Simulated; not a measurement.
Single point with PBE, no spin polarisation. Cutoff 420 eV, PAW datasets, 4×4×2 (shifted by 0.5, 0, 0 steps) k mesh, fermi-dirac filling (width 0.1 eV).

Computed maps in the lattice plane spanned by a (left to right, 4.42 Å, 13 points from zero) and b (bottom to top, 4.40 Å, 13 points from zero), 90° apart, at height 0.152 along c. The fields are smooth PAW ones with compensation charges, not the true ones near nuclei.

Valence density. Digits on a logarithmic scale: 0 up to 0.03 e/Å³, each further digit a factor of 1.6, 9 from 1.3 e/Å³ up:
```
4445799998544
6665689996545
9996566665458
9998544444479
9999643333589
9999543223479
9997433222369
7765433322346
4443344433233
3333456764333
3334689996433
3334799998533
3345899999543
```

Task: The cell is RbCd$_{4}$P$_{3}$. Which atoms lie within 0.2 Å of this plane, and where (fractions of a and b)?

Result: Cd at (0.05, 0.60), Cd at (0.51, 0.00). The whole cell:
```xyz
8
Lattice="4.4157 -0.0021 0.0087 -0.0021 4.4000 -0.0008 0.0215 -0.0021 10.9096" Properties=species:S:1:pos:R:3 pbc="T T T"
Rb    4.4162    4.1684    5.6141
Cd    0.2265    2.6531    1.6585
Cd    2.2605    0.0071    1.7411
Cd    4.4161    2.0029    9.2355
Cd    2.2998    4.2516    9.2095
P     1.9170    2.2271    3.5542
P     2.2452    2.3762    7.8574
P     0.1235    0.1649    0.0337
```

Origin: a known structure type with other elements, at an estimated volume, so it need not be a known compound. Caveats: atoms or cell far from equilibrium.

Time and hardware: the run behind this (8 atoms in its input) took 36 s of wall time on one thread (processor not recorded). The program was a development build.
